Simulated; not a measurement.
Theory: DFT PBE, scalar-relativistic, plane waves, PAW. Settings: cutoff 420 eV, Γ-centred meshes spaced at most about 0.3 Å⁻¹ (2π included), Gaussian smearing. No spin polarisation.

Each guess is relaxed in cell and atoms at zero pressure, on a coarse mesh first where it starts far from rest and then on a converged one. The steps can't lower the symmetry of the start, but it can rise. Energies are static (0 K, no zero-point motion).

Two unrelaxed guesses for Te2Pb5Se3:

A.

Space group I4/mmm (No. 139). a = 4.437 Å, b = 4.437 Å, c = 31.375 Å, α = 90.00°, β = 90.00°, γ = 90.00°
| atom | site | symmetry | x | y | z |
| --- | --- | --- | --- | --- | --- |
| Te | 4e | 4mm | 0.5000 | 0.5000 | 0.4000 |
| Pb | 4e | 4mm | 0.5000 | 0.5000 | 0.3000 |
| Pb | 4e | 4mm | 0.0000 | 0.0000 | 0.4000 |
| Pb | 2a | 4/mmm | 0.0000 | 0.0000 | 0.0000 |
| Se | 2b | 4/mmm | 0.5000 | 0.5000 | 0.0000 |
| Se | 4e | 4mm | 0.5000 | 0.5000 | 0.2000 |

B.

Space group I4/mmm (No. 139). a = 4.437 Å, b = 4.437 Å, c = 31.375 Å, α = 90.00°, β = 90.00°, γ = 90.00°
```csv
atom,site,symmetry,x,y,z
Te,4e,4mm,0.5000,0.5000,0.3000
Pb,4e,4mm,0.5000,0.5000,0.2000
Pb,4e,4mm,0.5000,0.5000,0.4000
Pb,2b,4/mmm,0.5000,0.5000,0.0000
Se,4e,4mm,0.0000,0.0000,0.4000
Se,2a,4/mmm,0.0000,0.0000,0.0000
```

Question: Which guess leads to the lower structure, and by how much?

Answer: B ends lower, by 6 meV/atom. A: I4/mmm at 30.9 Å³/atom → I4/mmm at 32.3 Å³/atom; B: I4/mmm at 30.9 Å³/atom → I4/mmm at 32.3 Å³/atom. Counting Se or Te atoms around Pb (for each partner element, those within 1.25 times its shortest distance or 1.15 times the sum of covalent radii, where it is the nearest in units of that sum or under 1.3), the end of A and the end of B both have Pb 6. End of A. Conventional cell: a = 4.508 Å, c = 31.807 Å. Te has 6 Pb at 3.19–3.26 Å; Pb on a site of symmetry 4mm has 5 Se at 3.06–3.19 Å and 1 Te at 3.26 Å; Se on a site of symmetry 4/mmm is surrounded by 6 Pb at 3.16–3.19 Å; 3 more sites not described. End of B. Conventional cell: a = 4.510 Å, c = 31.752 Å. Around Te lie 6 Pb at 3.19–3.32 Å; around Pb on a site of symmetry 4mm lie 1 Se at 3.10 Å and 5 Te at 3.19–3.32 Å; around Se on a site of symmetry 4mm lie 6 Pb at 3.10–3.19 Å; 3 more sites not described.

Ends held by symmetry can be saddle points. These runs have no spin–orbit coupling, which can matter for Pb and Te.
